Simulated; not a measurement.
The calculation used an electronic-structure code, DFT PBE, scalar-relativistic, plane waves, PAW. All cells share a 420 eV cutoff and Γ-centred k meshes spaced about 0.3 Å⁻¹ or finer (0.25 for metals, 2π included). No spin polarisation.

All energies are static (0 K, no zero-point motion).

Two relaxed structures of HfBiO₆:

A.

```yaml
crystal:
  lattice:
    - [3.35951, 0.00000, 0.00000]
    - [-1.67975, 2.90942, 0.00000]
    - [0.00000, 0.00000, 15.69045]
  atoms:
    - { symbol: Hf, position: [0.00000, 0.00000, 0.01203] }
    - { symbol: Bi, position: [0.00000, 0.00000, 0.37016] }
    - { symbol: O, position: [0.33333, 0.66667, 0.44231] }
    - { symbol: O, position: [0.66667, 0.33333, 0.29805] }
    - { symbol: O, position: [0.00000, 0.00000, 0.65247] }
    - { symbol: O, position: [0.00000, 0.00000, 0.73000] }
    - { symbol: O, position: [0.33333, 0.66667, 0.07068] }
    - { symbol: O, position: [0.66667, 0.33333, 0.95330] }
```

B.

```yaml
crystal:
  lattice:
    - [7.20202, 0.00000, 0.00000]
    - [0.00000, 1.78883, 3.40370]
    - [0.00000, -1.78883, 3.40370]
  atoms:
    - { symbol: Hf, position: [0.50000, 0.79448, 0.79448] }
    - { symbol: Bi, position: [0.00000, 0.20292, 0.20292] }
    - { symbol: O, position: [0.00000, 0.88804, 0.88804] }
    - { symbol: O, position: [0.50000, 0.10817, 0.10817] }
    - { symbol: O, position: [0.30260, 0.40145, 0.40145] }
    - { symbol: O, position: [0.23813, 0.60175, 0.60175] }
    - { symbol: O, position: [0.76187, 0.60175, 0.60175] }
    - { symbol: O, position: [0.69740, 0.40145, 0.40145] }
```

Problem. Which is lower in energy, and by how much?

Solution. B is lower, by 38 meV/atom. A has space group P3m1 (No. 156), 19.2 Å³/atom and no gap on its mesh; B has space group Amm2 (No. 38), 11.0 Å³/atom and no gap. Counting O atoms around Bi and Hf (those within 1.25 times the shortest such distance or 1.15 times the sum of covalent radii, 1.27 where that leaves under three; a plus sign parts nearer from farther groups), A has Hf 6, Bi 6 and B has Hf 9, Bi 3+6. A and B both hold O–O pairs. Both come from trial cells of a structure search.

No dispersion correction is applied, so the spacing and binding between layers, chains or molecules are poorly described (P3m1), and this can change margins and order among such cells. Spin–orbit coupling, which can matter for Bi and Hf, is left out. In P3m1, Amm2 an odd number of electrons in the primitive cell allows no gap without spin; a larger cell or a magnetic state could open one. A magnetic state wasn't ruled out in cells without spin, among them P3m1. With atoms moved at random, A and B came back.

Wall-clock times, where recorded: PBE cell relaxation (2 runs, 8 atoms), 32 s to 2.3 min each on one thread; PBE phonon run, 11 min on 3 threads. They ran on Intel Xeon 6975P-C (Granite Rapids). Launch command of the longest: `dft run input.yaml --threads 3 --pin off --max-ram 7680MiB --backend cpu --events-out ev --progress --plain --runs-dir out`. Each time covers all that its run computed. The hosts were shared with other jobs. The program was a development build.
